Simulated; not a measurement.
Method: DFT PBE, scalar-relativistic, plane waves, PAW. Settings: cutoff 420 eV, Γ-centred meshes spaced at most about 0.3 Å⁻¹ (2π included), Gaussian smearing. No spin polarisation.

Each guess is relaxed in cell and atoms at zero pressure, on a coarse mesh first where it starts far from rest and then on a converged one. The steps can't lower the symmetry of the start, but it can rise. Energies are static (0 K, no zero-point motion).

Two unrelaxed guesses for Al₃BAs₄:

Guess 1.

```cif
data_structure
_symmetry_space_group_name_H-M 'Amm2'
_symmetry_Int_Tables_number 38
_cell_length_a 3.7576
_cell_length_b 7.5151
_cell_length_c 10.6279
_cell_angle_alpha 90.000
_cell_angle_beta 90.000
_cell_angle_gamma 90.000
_cell_volume 300.12
loop_
_atom_site_label
_atom_site_type_symbol
_atom_site_symmetry_multiplicity
_atom_site_Wyckoff_symbol
_atom_site_fract_x
_atom_site_fract_y
_atom_site_fract_z
_atom_site_occupancy
Al1 Al 4 d 0.00000 0.25000 0.75000 1
Al2 Al 2 b 0.50000 0.50000 0.00000 1
B1 B 2 b 0.50000 0.00000 0.00000 1
As1 As 4 e 0.50000 0.25000 0.87500 1
As2 As 2 a 0.00000 0.50000 0.62500 1
As3 As 2 a 0.00000 0.50000 0.12500 1
```

Guess 2.

```cif
data_structure
_symmetry_space_group_name_H-M 'P-4m2'
_symmetry_Int_Tables_number 115
_cell_length_a 3.7576
_cell_length_b 3.7576
_cell_length_c 10.6280
_cell_angle_alpha 90.000
_cell_angle_beta 90.000
_cell_angle_gamma 90.000
_cell_volume 150.06
loop_
_atom_site_label
_atom_site_type_symbol
_atom_site_symmetry_multiplicity
_atom_site_Wyckoff_symbol
_atom_site_fract_x
_atom_site_fract_y
_atom_site_fract_z
_atom_site_occupancy
Al1 Al 2 f 0.50000 0.50000 0.25000 1
Al2 Al 1 d 0.00000 0.00000 0.50000 1
B1 B 1 a 0.00000 0.00000 0.00000 1
As1 As 2 g 0.50000 0.00000 0.37500 1
As2 As 2 g 0.50000 0.00000 0.87500 1
```

Question: Which guess leads to the lower structure, and by how much?

Answer: Guess 2 ends lower, by 7 meV/atom. Guess 1: Amm2 at 18.8 Å³/atom → Amm2 at 21.0 Å³/atom; Guess 2: P-4m2 at 18.8 Å³/atom → P-4m2 at 21.0 Å³/atom. Counting As atoms around Al and B (those within 1.25 times the shortest such distance or 1.15 times the sum of covalent radii), the end of guess 1 and the end of guess 2 both have Al 4, B 4. End of guess 1. Conventional cell: a = 3.881 Å, b = 7.806 Å, c = 11.108 Å. Al on a site of symmetry m has 4 As at 2.40–2.52 Å; around B lie 2 As at 2.16 Å and 2 As at 2.29 Å; As on a site of symmetry m has 1 B at 2.16 Å and 3 Al at 2.46–2.47 Å; 3 more sites not described. End of guess 2. Conventional cell: a = 3.861 Å, c = 11.255 Å. Around Al on a site of symmetry 2mm lie 4 As at 2.44–2.45 Å; B is surrounded by 4 As at 2.24 Å; As on its first site is surrounded by 4 Al at 2.44 Å; 2 more sites not described.

Cells without such a test can be saddle points. Shaken at random and relaxed again, the end of guess 2 came back. Neither end is the lowest form computed: that has Al and B ordered on zinc blende sites, space group P-43m (No. 215) and lies 16 meV/atom below the better end. Some structure types and database cells were kept out of the candidates from the start, so a known form may be missing.
